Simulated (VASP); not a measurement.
# VN in VASP: work function with PBE

Aim: the work function of VN with PBE.

All numbers are computed with VASP 6.6.1; they aren't measurements. Logs are shortened: lines on timing, memory, paths and dates and some standing lists are left out, and cuts for length are marked.

### 1 The slab as given

The cell holds a slab with vacuum, 8 atoms: a = 2.912 Å, b = 2.912 Å, c = 28.178 Å, α = 90.00°, β = 90.00°, γ = 90.00°.

The cell was built by a generator and needn't be a form met in nature.

### 2 Work function, PBE

INCAR reads:

```
SYSTEM = VN
ALGO = Normal
DIPOL = 0.5 0.5 0.500
EDIFF = 1E-7
ENCUT = 520
GGA = PE
IDIPOL = 3
ISIF = 2
ISMEAR = 1
KPAR = 2
LASPH = .True.
LCHARG = .True.
LDIPOL = .True.
LREAL = .False.
LVACPOTAV = .True.
LVHAR = .True.
LWAVE = .False.
NELM = 150
PREC = Accurate
SIGMA = 0.1
```

KPOINTS reads:

```
k-points
0
Gamma
  13 13 1
  0 0 0
```

POSCAR reads:

```
VN                                      
1.0
    2.9124880100      0.0000000000      0.0000000000
    0.0000000000      2.9124880100      0.0000000000
    0.0000000000      0.0000000000     28.1783200000
  V               N             
     4     4
Direct
     0.0000000000000000    0.0000000000000000    0.3949179016204941
     0.5000000000000000    0.5000000000000000    0.4601851958445093
     0.0000000000000000    0.0000000000000000    0.5398148041554904
     0.5000000000000000    0.5000000000000000    0.6050820983795060
     0.5000000000000000    0.5000000000000000    0.3854599764882078
     0.0000000000000000    0.0000000000000000    0.4636122075457054
     0.5000000000000000    0.5000000000000000    0.5363877924542947
     0.0000000000000000    0.0000000000000000    0.6145400235117923
```

Potentials or basis: VASP PAW PBE potentials, release 64 (V_sv, N).

Command:

```bash
> cat potpaw_PBE.64/V_sv/POTCAR potpaw_PBE.64/N/POTCAR > POTCAR
> mpirun -np 2 vasp_std > vasp.out
```

OUTCAR:

```text
SYSTEM = VN
   EDIFF = 1E-7
   ENCUT = 520
   GGA = PE
   ISIF = 2
   ISMEAR = 1
   LASPH = .True.
   LREAL = .False.
   NELM = 150
   PREC = Accurate

 ion  position               nearest neighbor table
   1  0.000  0.000  0.395-   6 1.94   5 2.08   5 2.08   5 2.08   5 2.08   2 2.76   2 2.76   2 2.76
                             2 2.76
   2  0.500  0.500  0.460-   6 2.06   6 2.06   6 2.06   6 2.06   5 2.11   7 2.15   1 2.76   1 2.76
                             1 2.76   1 2.76
   3  0.000  0.000  0.540-   7 2.06   7 2.06   7 2.06   7 2.06   8 2.11   6 2.15   4 2.76   4 2.76
                             4 2.76   4 2.76
   4  0.500  0.500  0.605-   7 1.94   8 2.08   8 2.08   8 2.08   8 2.08   3 2.76   3 2.76   3 2.76
                             3 2.76
   5  0.500  0.500  0.385-   1 2.08   1 2.08   1 2.08   1 2.08   2 2.11
   6  0.000  0.000  0.464-   1 1.94   2 2.06   2 2.06   2 2.06   2 2.06   3 2.15
   7  0.500  0.500  0.536-   4 1.94   3 2.06   3 2.06   3 2.06   3 2.06   2 2.15
   8  0.000  0.000  0.615-   4 2.08   4 2.08   4 2.08   4 2.08   3 2.11

  LATTYP: Found a simple tetragonal cell.
 ALAT       =     2.9124880100
 C/A-ratio  =     9.6749994861

  Lattice vectors:

 A1 = (   2.9124880100,   0.0000000000,   0.0000000000)
 A2 = (   0.0000000000,   2.9124880100,   0.0000000000)
 A3 = (   0.0000000000,   0.0000000000,  28.1783200000)

Analysis of symmetry for initial positions (statically):
=====================================================================
 Subroutine PRICEL returns:
 Original cell was already a primitive cell.

 Routine SETGRP: Setting up the symmetry group for a
 simple tetragonal supercell.

 Subroutine GETGRP returns: Found 16 space group operations
 (whereof  8 operations were pure point group operations)
 out of a pool of 16 trial point group operations.

The static configuration has the point symmetry C_4v.
 The point group associated with its full space group is D_4h.

Analysis of symmetry for dynamics (positions and initial velocities):
=====================================================================
 Subroutine PRICEL returns:
 Original cell was already a primitive cell.

 Routine SETGRP: Setting up the symmetry group for a
 simple tetragonal supercell.

 Subroutine GETGRP returns: Found 16 space group operations
 (whereof  8 operations were pure point group operations)
 out of a pool of 16 trial point group operations.

The dynamic configuration has the point symmetry C_4v.
 The point group associated with its full space group is D_4h.

 Subroutine INISYM returns: Found 16 space group operations
 (whereof  8 operations are pure point group operations),
 and found     1 'primitive' translations

----------------------------------------------------------------------------------------

                                     Primitive cell

  volume of cell :     239.0250

  direct lattice vectors                    reciprocal lattice vectors
     2.912488010  0.000000000  0.000000000     0.343349053  0.000000000  0.000000000
     0.000000000  2.912488010  0.000000000     0.000000000  0.343349053  0.000000000
     0.000000000  0.000000000 28.178320000     0.000000000  0.000000000  0.035488276

  length of vectors
     2.912488010  2.912488010 28.178320000     0.343349053  0.343349053  0.035488276

  position of ions in fractional coordinates (direct lattice)
     0.000000000  0.000000000  0.394917902
     0.500000000  0.500000000  0.460185196
     0.000000000  0.000000000  0.539814804
     0.500000000  0.500000000  0.605082098
     0.500000000  0.500000000  0.385459976
     0.000000000  0.000000000  0.463612208
     0.500000000  0.500000000  0.536387792
     0.000000000  0.000000000  0.614540024

  ion indices of the primitive-cell ions
   primitive index   ion index
                 1           1
                 2           2
                 3           3
                 4           4
                 5           5
                 6           6
                 7           7
                 8           8

----------------------------------------------------------------------------------------

 KPOINTS: k-points

Automatic generation of k-mesh.
 Grid dimensions read from file:
 generate k-points for:   13   13    1

 Generating k-lattice:

  Cartesian coordinates                     Fractional coordinates (reciprocal lattice)
     0.026411466  0.000000000  0.000000000     0.076923077  0.000000000  0.000000000
     0.000000000  0.026411466  0.000000000     0.000000000  0.076923077  0.000000000
     0.000000000  0.000000000  0.035488276     0.000000000  0.000000000  1.000000000

  Length of vectors
     0.026411466  0.026411466  0.035488276

  Shift w.r.t. Gamma in fractional coordinates (k-lattice)
     0.000000000  0.000000000  0.000000000

 Subroutine IBZKPT returns following result:
 ===========================================

 Found     28 irreducible k-points:

 Following reciprocal coordinates:
            Coordinates               Weight
  0.000000  0.000000  0.000000      1.000000
  0.076923  0.000000  0.000000      4.000000
  0.153846  0.000000  0.000000      4.000000
  0.230769  0.000000  0.000000      4.000000
  0.307692  0.000000  0.000000      4.000000
  0.384615  0.000000  0.000000      4.000000
[... 16 lines left out ...]
  0.307692  0.307692  0.000000      4.000000
  0.384615  0.307692  0.000000      8.000000
 [... further k-points ...]
   k-points           NKPTS =     28   k-points in BZ     NKDIM =     28   number of bands    NBANDS=     43
   number of dos      NEDOS =    301   number of ions     NIONS =      8
   total plane-waves  NPLWV = 120960
   dimension x,y,z NGX =    24 NGY =   24 NGZ =  210
   dimension x,y,z NGXF=    48 NGYF=   48 NGZF=  420
   ions per type =               4   4
   NGX,Y,Z   is equivalent  to a cutoff of  13.70, 13.70, 12.39 a.u.
   NGXF,Y,Z  is equivalent  to a cutoff of  27.40, 27.40, 24.78 a.u.
 SYSTEM =  VN
   PREC   = accura    normal or accurate (medium, high low for compatibility)
   ISTART =      0    job   : 0-new  1-cont  2-samecut
   ICHARG =      2    charge: 1-file 2-atom 10-const
   ISPIN  =      1    spin polarized calculation?
   LNONCOLLINEAR =      F non collinear calculations
   LSORBIT =      F    spin-orbit coupling
   LASPH  =      T    aspherical Exc in radial PAW
   ENCUT  =  520.0 eV  38.22 Ry    6.18 a.u.   5.42  5.42 52.39*2*pi/ulx,y,z
   NELM   =    150;   NELMIN=  2; NELMDL= -5     # of ELM steps
   EDIFF  = 0.1E-06   stopping-criterion for ELM
   LREAL  =      F    real-space projection
   EDIFFG = 0.1E-05   stopping-criterion for IOM
   NSW    =      0    number of steps for IOM
   IBRION =     -1    ionic relax: 0-MD 1-quasi-New 2-CG
   NFREE  =      0    steps in history (QN), initial steepest desc. (CG)
   ISIF   =      2    stress and relaxation
   ISYM   =      2    0-nonsym 1-usesym 2-fastsym
   POTIM  = 0.5000    time-step for ionic-motion
   TEBEG  =    0.0;   TEEND  =   0.0 temperature during run
   PSTRESS=    0.0 pullay stress
   NELECT =      72.0000    total number of electrons
   NUPDOWN=      -1.0000    fix difference up-down
   EMIN   =  10.00;   EMAX   =-10.00  energy-range for DOS
   EFERMI =   0.00;   METHOD = LEGACY
   ISMEAR =     1;   SIGMA  =   0.10  broadening in eV -4-tet -1-fermi 0-gaus
   EFERMI_NEDOS =   21; number of points for ismear=-14 and -15
   IALGO  =     38    algorithm
   IMIX   =      4    mixing-type and parameters
     AMIX     =   0.40;   BMIX     =  1.00
     AMIX_MAG =   1.60;   BMIX_MAG =  1.00
  volume/ion in A,a.u.               =      29.88       201.63
  Fermi-wavevector in a.u.,A,eV,Ry     =   1.097416  2.073815 16.385787  1.204321
  Thomas-Fermi vector in A             =   2.233775
   LORBIT       =      0    0 simple, 1 ext, 2 COOP (PROOUT), +10 PAW based schemes
   GGA     = PE    functional components
   LHFCALC =     F    Hartree Fock is set to
   AEXX    =    0.0000 exact exchange contribution
   IVDW    =     0    specifies the selected vdW correction
   LEPSILON=     F    determine dielectric tensor
   LRPA    =     F    only Hartree local field effects (RPA)
 non-spin polarized calculation
 Methfessel and Paxton  Order N= 1 SIGMA  =   0.10
  energy-cutoff  :      520.00
  volume of cell :      239.03
 maximum number of plane-waves:      6499
 NGX is ok and might be reduce to    24
   NGX = 11   NGY = 11   NGZ =105

 number of electron      72.0000009 magnetization

 dipolmoment           0.000000      0.000000     -0.000000 electrons x Angstroem

 Free energy of the ion-electron system (eV)
  ---------------------------------------------------
  ext. energy  EPLUGINS =         0.00000000
  ---------------------------------------------------
  free energy    TOTEN  =       -76.50978822 eV

  energy without entropy =      -76.51417884  energy(sigma->0) =      -76.51125176

 E-fermi :   0.7290     XC(G=0):  -4.6211

 val. band max:        0.6745573820   @ k =   0.4615   0.0769   0.0000
 cond. band min:       0.7438338055   @ k =   0.2308   0.0000   0.0000
 fundamental gap:      0.0692764236
 Fermi energy:         0.7290186144

 k-point     1 :       0.0000    0.0000    0.0000
  band No.  band energies     occupation
      1     -64.5347      2.00000
      2     -64.5194      2.00000
      3     -64.4409      2.00000
      4     -64.4283      2.00000
      5     -38.4787      2.00000
      6     -38.4174      2.00000
[... 35 lines left out ...]
     42       0.8511     -0.07091
     43       0.8511     -0.07091

 k-point     2 :       0.0769    0.0000    0.0000
  band No.  band energies     occupation
      1     -64.5318      2.00000
      2     -64.5169      2.00000
      3     -64.4406      2.00000
      4     -64.4284      2.00000
      5     -38.4760      2.00000
      6     -38.4335      2.00000
[... 35 lines left out ...]
     42       0.9717     -0.00319
     43       1.1619     -0.00000

 k-point     3 :       0.1538    0.0000    0.0000
  band No.  band energies     occupation
      1     -64.5234      2.00000
      2     -64.5097      2.00000
      3     -64.4400      2.00000
      4     -64.4290      2.00000
      5     -38.4756      2.00000
      6     -38.4715      2.00000
[... 35 lines left out ...]
     42       1.3726     -0.00000
     43       1.7467     -0.00000

 k-point     4 :       0.2308    0.0000    0.0000
  band No.  band energies     occupation
      1     -64.5107      2.00000
      2     -64.4989      2.00000
      3     -64.4398      2.00000
      4     -64.4307      2.00000
      5     -38.5321      2.00000
      6     -38.5042      2.00000
[... 863 lines left out ...]
     42       2.1856     -0.00000
     43       2.2586     -0.00000

 k-point    23 :       0.3077    0.3077    0.0000
  band No.  band energies     occupation
      1     -64.4661      2.00000
      2     -64.4604      2.00000
      3     -64.4342      2.00000
      4     -64.4309      2.00000
      5     -38.5467      2.00000
      6     -38.5423      2.00000
[... 35 lines left out ...]
     42       1.8891     -0.00000
     43       2.0674     -0.00000

 k-point    24 :       0.3846    0.3077    0.0000
  band No.  band energies     occupation
      1     -64.4551      2.00000
      2     -64.4511      2.00000
      3     -64.4340      2.00000
      4     -64.4323      2.00000
      5     -38.5824      2.00000
      6     -38.5762      2.00000
[... 35 lines left out ...]
     42       2.0279     -0.00000
     43       2.1322     -0.00000

 [... further k-points ...]

------------------------ aborting loop because EDIFF is reached ----------------------------------------

  FORCE on cell =-STRESS in cart. coord.  units (eV):
  Direction    XX          YY          ZZ          XY          YZ          ZX
  --------------------------------------------------------------------------------------
  -------------------------------------------------------------------------------------
  Total       -7.7831634     -7.7831634     -0.0992816      0.0000000      0.0000000      0.0000000
  in kB      -52.1703011    -52.1703011     -0.6654814      0.0000000      0.0000000      0.0000000
  external PRESSURE =     -35.0020278 kB  Pullay stress =       0.0000000 kB

 VOLUME and BASIS-vectors are now :
 -----------------------------------------------------------------------------
  energy-cutoff  :      520.00
  volume of cell :      239.03
      direct lattice vectors                 reciprocal lattice vectors
     2.912488010  0.000000000  0.000000000     0.343349053  0.000000000  0.000000000
     0.000000000  2.912488010  0.000000000     0.000000000  0.343349053  0.000000000
     0.000000000  0.000000000 28.178320000     0.000000000  0.000000000  0.035488276

 POSITION                                       TOTAL-FORCE (eV/Angst)
 -----------------------------------------------------------------------------------
      0.00000      0.00000     11.12812         0.000000      0.000000      0.002588
      1.45624      1.45624     12.96725         0.000000     -0.000000     -0.007665
      0.00000      0.00000     15.21107         0.000000      0.000000      0.007665
      1.45624      1.45624     17.05020        -0.000000     -0.000000     -0.002588
      1.45624      1.45624     10.86161         0.000000     -0.000000      0.001709
      0.00000      0.00000     13.06381         0.000000      0.000000      0.002976
      1.45624      1.45624     15.11451         0.000000     -0.000000     -0.002976
      0.00000      0.00000     17.31671         0.000000      0.000000     -0.001709
 -----------------------------------------------------------------------------------
    total drift:                                0.000000     -0.000000     -0.000000

  FREE ENERGIE OF THE ION-ELECTRON SYSTEM (eV)
  ---------------------------------------------------
  free  energy   TOTEN  =       -76.5097882153 eV

  energy  without entropy=      -76.5141788358  energy(sigma->0) =      -76.51125176

 vacuum level on the upper side and lower side of the slab         4.576         4.576
```

Run time: 2.4 min. Hardware: 2 MPI ranks of Intel Xeon 6975P-C (Granite Rapids), shared host; peak memory 0.46 GiB.

What came out:

```
Free energy                     : -76.5098 eV
Largest force                   : 0.008 eV/Å
Band gap on the k mesh          : none (metal or under the smearing width)
Work function of the upper face : 3.85 eV
Work function of the lower face : 3.85 eV
```

Forces on the atoms (eV/Å):
```
V    0.000  0.000  0.003
V    0.000  0.000 -0.008
V    0.000  0.000  0.008
V    0.000  0.000 -0.003
N    0.000  0.000  0.002
N    0.000  0.000  0.003
N    0.000  0.000 -0.003
N    0.000  0.000 -0.002
```

Levels at points of the mesh, in eV from the Fermi level:
```csv
k point,band 33,band 34,band 35,band 36,band 37,band 38,band 39,band 40
"(0.00, 0.00, 0.00)",-2.28,-2.28,-1.84,-1.44,-1.03,-1.03,-0.32,-0.23
```

Caveat: the run has no spin polarisation. With open d or f shells a metallic result of PBE can be an artefact of self-interaction; +U or a hybrid may open a gap.
